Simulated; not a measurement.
**39K quadrupolar fingerprints**

Level of theory: DFT, r2SCAN, plane waves and PAW, scalar-relativistic, 500 eV cutoff. Q(39K) = 60.30 mb, I = 3/2. The cells come from the COD and the Materials Project (computed, not necessarily observed phases), with the atoms relaxed (PBE, cell held). Forces reach 0.2 eV/Å in them. Spin–orbit coupling is left out.

Question: Rank the structures by their largest 39K |C_Q|, smallest first.
A. K3VS4, Pnma, 32 atoms in the cell run; K sites: (1) 7 S at 3.17–3.42 Å; also 1 K at 3.73 Å. (2) 5 S at 3.11–3.35 Å; also 2 K at 3.73 Å, 2 S at 3.75 Å.
B. K2ZrO3, Pnma, 24 atoms in the cell run; K site: 6 O at 2.68–3.01 Å
C. KAlH4, Pnma, 24 atoms in the cell run; K site: 10 H at 2.66–3.14 Å

Answer: C (0.991 MHz), B (2.21 MHz), A (2.74 MHz).

Cost: 3 timed runs behind this (inputs of 24 to 32 atoms) took 11 s to 5.2 min of wall time each, on 1 to 4 threads of various AMD EPYC, Arm Neoverse and Intel Xeon processors. The hosts were shared, so the times are rough. The program was a development build.
